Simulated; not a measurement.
# B (fcc type): a single-point run

The task is a single-point run on B (fcc type).

Computed with an electronic-structure code (DFT, PBE, norm-conserving pseudopotentials, the program's default files, scalar-relativistic, unless a step's input says otherwise).

### 1 Starting point

It takes space group Fm-3m (No. 225, cubic). Conventional cell: a = 2.305 Å, b = 2.305 Å, c = 2.305 Å, α = 90.00°, β = 90.00°, γ = 90.00°. Around B (site symmetry m-3m) lie 12 B at 1.63 Å.

Structure file:

```
B
1.0
     0.00000    1.15239    1.15239
     1.15239    0.00000    1.15239
     1.15239    1.15239    0.00000
B
1
Direct
  0.00000 0.00000 0.00000
```

### 2 Running it

File input.yaml:

```yaml
crystal:
  lattice:
    - [0.0, 1.1523929726, 1.1523929726]
    - [1.1523929726, 0.0, 1.1523929726]
    - [1.1523929726, 1.1523929726, 0.0]
  atoms:
    - { symbol: B, position: [0.0, 0.0, 0.0] }
kpoints:
  mp_grid: { grid: [24, 23, 25] }
scf:
  occupations: { method: fermi_dirac, width: 0.05 }
  max_iter: 80
hamiltonian:
  xc: pbe
  pseudopotentials: { kind: nc }
output:
  forces: true
  stress: true
  eigenvalues: true
```

Run with:

```sh
$ dft run input.yaml --threads 1 --pin off --max-ram 2048MiB --backend cpu --events-out ev --progress --plain --runs-dir out
```

**Question.** How will this run end, and is anything wrong with its input?

This run ends as converged, with warnings (symmetry narrowed by mesh). It gives a pressure of 564 GPa, which is large; a structure far from rest gives such values too, whatever the setting.

Look at the input: kpoints.mp_grid.grid is [24, 23, 25]. What could go wrong: uneven k-mesh. It still converged here, which does not make the setting sound.

Run again and compare: set kpoints.mp_grid.grid to [24, 24, 24].

Time and hardware: of two timed runs behind this, the shorter needed 2.2 s of wall time and the longer 37 s, on one thread of Arm Neoverse V1. The hosts were shared, and the program was a development build.
